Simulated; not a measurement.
MgTe (wurtzite) under strain

MgTe (wurtzite), relaxed with r2SCAN in a plane-wave code. The symmetry is P6_3mc (No. 186, hexagonal); conventional cell a = 4.578 Å, c = 7.455 Å, 33.82 Å³ an atom. Mg is surrounded by 4 Te at 2.80 Å; Te is surrounded by 4 Mg at 2.80 Å.

The axes x, y and z are those of this cell:
```yaml
crystal:
  lattice:
    - [4.57764, 0.00000, 0.00000]
    - [-2.28882, 3.96435, 0.00000]
    - [0.00000, 0.00000, 7.45509]
  atoms:
    - { symbol: Mg, position: [0.33333, 0.66667, 0.99939] }
    - { symbol: Mg, position: [0.66667, 0.33333, 0.49939] }
    - { symbol: Te, position: [0.33333, 0.66667, 0.37561] }
    - { symbol: Te, position: [0.66667, 0.33333, 0.87561] }
```

Unstrained: PBE gives an indirect gap of 2.461 eV, from Γ–K (0.02 of the way from Γ) to Γ; the least direct gap is 2.462 eV at Γ. Least and direct gap differ so little that the kind isn't settled. r2SCAN gives an indirect gap of 3.160 eV, from Γ–K (0.02 of the way from Γ) to Γ; the least direct gap is 3.160 eV at Γ. Least and direct gap differ so little that the kind isn't settled. HSE06 gives an indirect gap of 3.317 eV, from Γ–K (0.02 of the way from Γ) to Γ; the least direct gap is 3.317 eV at Γ. Least and direct gap differ so little that the kind isn't settled. Meshes: PBE 6×6×4, r2SCAN 6×6×4, HSE06 6×6×2. Strains are changes of length per length, and xy shears are angles. After each strain the atoms were relaxed again with r2SCAN within the symmetry that the strain leaves, so tilts or polar shifts that break it weren't tested; points keep the names that they have in the unstrained zone. The values are computed, spin-unpolarised, and not measurements.

Changes of the least gap in eV (an overlap counts as a negative gap):

| strain | volume change (%) | space group | PBE | r2SCAN | HSE06 | energy rise, r2SCAN (meV/atom) |
| --- | --- | --- | --- | --- | --- | --- |
| xy shear, engineering strain (angle) -0.5 % | 0.0 | P2_1 | -0.006 | -0.007 | -0.010 | 0.0 |
| epitaxial +1.0 % in the xy plane, free normal strain -0.83 % | +1.2 | P6_3mc | -0.115 | -0.121 | -0.121 | 1.4 |
| isotropic -2.5 % on every length | -7.3 | P6_3mc | +0.355 | +0.382 | +0.382 | 23.8 |
| uniaxial -4.0 % along x | -4.0 | Cmc2_1 | +0.019 | +0.022 | +0.022 | 9.9 |

Xy shear, engineering strain (angle) -0.5 %. HSE06: the gap goes from 3.317 to 3.307 eV (-0.010 eV); least and direct gap lie within 0.04 eV, so its kind isn't settled. Stress change with r2SCAN, compression positive: xx 0.00, yy 0.00, zz 0.00, xy +0.06 GPa.

Epitaxial +1.0 % in the xy plane, free normal strain -0.83 %. HSE06: the gap goes from 3.317 to 3.196 eV (-0.121 eV); least and direct gap lie within 0.04 eV, so its kind isn't settled. Stress change with r2SCAN, compression positive: xx -0.65, yy -0.65, zz +0.01 GPa.

Isotropic -2.5 % on every length. HSE06: the gap goes from 3.317 to 3.699 eV (+0.382 eV). Stress change with r2SCAN, compression positive: xx +3.31, yy +3.31, zz +3.31 GPa. For HSE06, dE_g/d ln V = -5.0 eV over this step.

Uniaxial -4.0 % along x, other directions held. HSE06: the gap goes from 3.317 to 3.339 eV (+0.022 eV); least and direct gap lie within 0.04 eV, so its kind isn't settled. Stress change with r2SCAN, compression positive: xx +2.42, yy +1.33, zz +1.09 GPa.

No spin-orbit coupling is included; it can move band edges with weight on the heavy atoms by tenths of an eV.

Where an edge lies off the special points, it is a point of the mesh or the k point where a search put PBE's edge or least direct gap, reused for the other functionals, whose own edges may lie a little apart.

The meshes of the hybrids are coarse, so their gaps aren't converged to the digits shown.

Wall time of the runs with 4 atoms in the input: PBE single point (5 runs), 3.3 to 6.3 s each; r2SCAN single point (5 runs), 5.9 to 12 s each; HSE06 single point (5 runs), 87 s to 3 min each. They ran on 4 threads of Intel Xeon at 2.7 GHz. Launch command: `dft run input.yaml --threads 4 --pin off --max-ram 4608MiB --backend cpu --events-out ev --progress --plain --runs-dir out`. The times give a sense of scale, and aren't a controlled comparison. The hosts were shared, and the program was a development build.
